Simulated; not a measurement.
Theory: DFT PBE, scalar-relativistic, plane waves, PAW. All cells share a 420 eV cutoff and Γ-centred k meshes spaced at most about 0.3 Å⁻¹ (about 0.25 or finer for metals, 2π included). No spin polarisation.

These are static total energies at zero pressure.

Compare these two cells of ZrPdSe₃, each relaxed at this level.

A.

```
Zr Pd Se
1.0
     4.85784    0.00000    0.00000
     0.00000    4.85784    0.00000
     0.00000    0.00000    4.85784
Zr Pd Se
1 1 3
Cartesian
  0.0000 0.0000 0.0000
  2.4289 2.4289 2.4289
  0.0000 2.4289 2.4289
  2.4289 2.4289 0.0000
  2.4289 0.0000 2.4289
```

B.

```
Zr Pd Se
1.0
     3.83670    0.00000    0.00000
     0.00000    3.83670    0.00000
     0.00000    0.00000    7.73491
Zr Pd Se
1 1 3
Direct
  0.00000 0.00000 0.00000
  0.50000 0.50000 0.00000
  0.50000 0.50000 0.69613
  0.50000 0.50000 0.30387
  0.00000 0.00000 0.50000
```

**Question.** Which is lower in energy, and by how much?

**Answer.** A is lower, by 64 meV/atom. A has the cubic perovskite type, space group Pm-3m (No. 221), 22.9 Å³/atom and no gap on its mesh; B has space group P4/mmm (No. 123), 22.8 Å³/atom and no gap. Counting Se atoms around Pd and Zr (those within 1.25 times the shortest such distance or 1.15 times the sum of covalent radii; the shortest distance is added where it is long for a bond), A has Zr 12, Pd 6 and B has Zr 10 from 3.6 Å, Pd 2. Even the lower one lies +0.05 eV/atom against the reference forms of the elements (uncorrected), so neither is stable at this level. In A, Zr is surrounded by 12 Se at 3.44 Å; Pd has 6 Se at 2.43 Å; Se has 2 Pd at 2.43 Å, 4 Zr at 3.44 Å and 8 Se at 3.44 Å. In B, Zr is surrounded by 4 Pd at 2.71 Å, 8 Se at 3.59 Å, 4 Zr at 3.84 Å and 2 Se at 3.87 Å; Pd is surrounded by 2 Se at 2.35 Å and 4 Zr at 2.71 Å; around Se on a site of symmetry 4mm lie 1 Pd at 2.35 Å and 5 Se at 3.03–3.11 Å; 1 more site not described. Both come from invented guesses. The lowest form computed isn't among them: it has space group P4mm (No. 99), 23.4 Å³/atom and lies 0.57 eV/atom below the best shown.

Cells relaxed within their symmetry can be saddle points. Some structure types and database cells were kept out of the candidates from the start, so a known form may be missing.
